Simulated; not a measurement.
## A trial form of MnBr₄

The calculation used DFT PBE, scalar-relativistic, plane waves, PAW. Cutoff 420 eV, Gaussian smearing, Γ-centred meshes. Cell and atoms relax first on a coarse mesh, the cell is then made exact in the group found at 0.06 to 0.08 Å, and last on a converged mesh; the steps can't lower the symmetry of their start. Collinear spin, starting moments Mn 4.0 (×2) μB.

The cell of MnBr₄ is invented: random cell by space group and Wyckoff sites (Fd-3m, No. 227). Its size is a rough estimate.

```cif
data_structure
_symmetry_space_group_name_H-M 'Fd-3m:1'
_symmetry_Int_Tables_number 227
_cell_length_a 11.2138
_cell_length_b 11.2138
_cell_length_c 11.2138
_cell_angle_alpha 90.000
_cell_angle_beta 90.000
_cell_angle_gamma 90.000
_cell_volume 1410.12
loop_
_atom_site_label
_atom_site_type_symbol
_atom_site_symmetry_multiplicity
_atom_site_Wyckoff_symbol
_atom_site_fract_x
_atom_site_fract_y
_atom_site_fract_z
_atom_site_occupancy
Mn1 Mn 8 a 0.25000 0.25000 0.25000 1
Br1 Br 32 e 0.32756 0.82756 0.32756 1
```

Energies over the elements count from the elements' standard structures at the same level, with no fitted energy shifts. The references include crystalline Br.

Question: What does it relax into?

Answer: The symmetry stays Fd-3m (No. 227). The volume per atom grows by 23.3 %, from 35.3 to 43.5 Å³. The shortest distance goes from 2.46 Å (Br–Br) to 2.27 Å (Mn–Br). The end is written in a standard setting, so origin, axes and order of atoms can differ from the start's. Conventional cell: a = 12.024 Å. Mn is surrounded by 4 Br at 2.27 Å; Br is surrounded by 1 Mn at 2.27 Å.

```yaml
crystal:
  lattice:
    - [0.00000, 6.01217, 6.01217]
    - [6.01217, 0.00000, 6.01217]
    - [6.01217, 6.01217, 0.00000]
  atoms:
    - { symbol: Mn, position: [0.75000, 0.75000, 0.75000] }
    - { symbol: Mn, position: [0.50000, 0.50000, 0.50000] }
    - { symbol: Br, position: [0.39094, 0.39094, 0.39094] }
    - { symbol: Br, position: [0.39094, 0.39094, 0.82718] }
    - { symbol: Br, position: [0.39094, 0.82718, 0.39094] }
    - { symbol: Br, position: [0.82718, 0.39094, 0.39094] }
    - { symbol: Br, position: [0.85906, 0.85906, 0.42282] }
    - { symbol: Br, position: [0.85906, 0.85906, 0.85906] }
    - { symbol: Br, position: [0.85906, 0.42282, 0.85906] }
    - { symbol: Br, position: [0.42282, 0.85906, 0.85906] }
```

Question: How does it come out in energy, and is it a metal?

Answer: The energy over the elements is −0.45 eV/atom. The gap on the 6×6×6 mesh of the 10-atom cell is 0 eV (a metal), the net moment per atom is 0.60 μB and the moment by site is Mn 2.7 (×2) μB.

The last run used collinear spin and Gaussian smearing of 0.10 eV. Weakly bound directions are ill-defined at this level, which has no dispersion term. In such compounds of Mn a zero gap at this level may well be an artefact, since no Hubbard U is applied. The reference form of Br is held partly by dispersion forces, which this level lacks. Another magnetic order may lie lower. A structure relaxed within its symmetry needn't be a true minimum. Another cell of the same search, in Cmmm, lies 36 meV/atom lower, so this cell isn't the stable form at this level. Site moments count only spheres around the atoms; the net moment includes the space between them.

Time and hardware: 4 of the runs behind this (PBE cell relaxation; inputs of 5 to 10 atoms) took 30 s to 6.9 min of wall time each, on 1 to 4 threads of Arm Neoverse V2. Launch command of the longest: `dft run input.yaml --threads 1 --pin off --max-ram 2560MiB --backend cpu --events-out ev --progress --plain --runs-dir out`. The hosts were shared, so the times are rough. The program was a development build.
